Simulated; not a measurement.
# Is this ScTa stable against decomposition?

Theory: DFT PBE, scalar-relativistic, plane waves, PAW. Settings: cutoff 420 eV, Γ-centred meshes spaced at most about 0.3 Å⁻¹, and about 0.25 Å⁻¹ or finer for metals (2π included), Gaussian smearing. No spin polarisation.

The zero of energy is the elements' standard structures at the same level; no fitted shifts are applied.

These are static total energies at zero pressure. These runs have no spin–orbit coupling, which can matter for Ta.

The only competitors are the elements: no database compound of this system was among the rivals.

The candidate was reached from: a relaxed cell, shaken at random and relaxed again.

```
Sc Ta
1.0
     2.89884    0.00000    0.00000
     0.00000    2.89884    0.00000
     0.00000    0.00000    4.81987
Sc Ta
1 1
Direct
  0.00000 0.00000 0.50000
  0.50000 0.50000 0.00000
```

Problem. Is it stable, and against what?

Solution. Not stable. Its formation energy is 0.220 eV/atom. The lowest competing mixture at this composition is this:

```json
{"phase": "Sc", "space group": "-", "source": "element", "share of atoms": "0.5000", "ΔE_f (eV/atom)": "0.000"}
{"phase": "Ta", "space group": "-", "source": "element", "share of atoms": "0.5000", "ΔE_f (eV/atom)": "-0.0011"}
```

The lowest database cell of Ta (-0.0011) lies slightly below the reference, hence the non-zero entry.

The mixture lies at -0.001 eV/atom, and the candidate lies 0.22 eV/atom above it. The candidate matches no cell in the subsets of the Crystallography Open Database and the Materials Project at hand. A phase this far over the hull is unlikely to be made. It has the CuAu (L1_0) type.
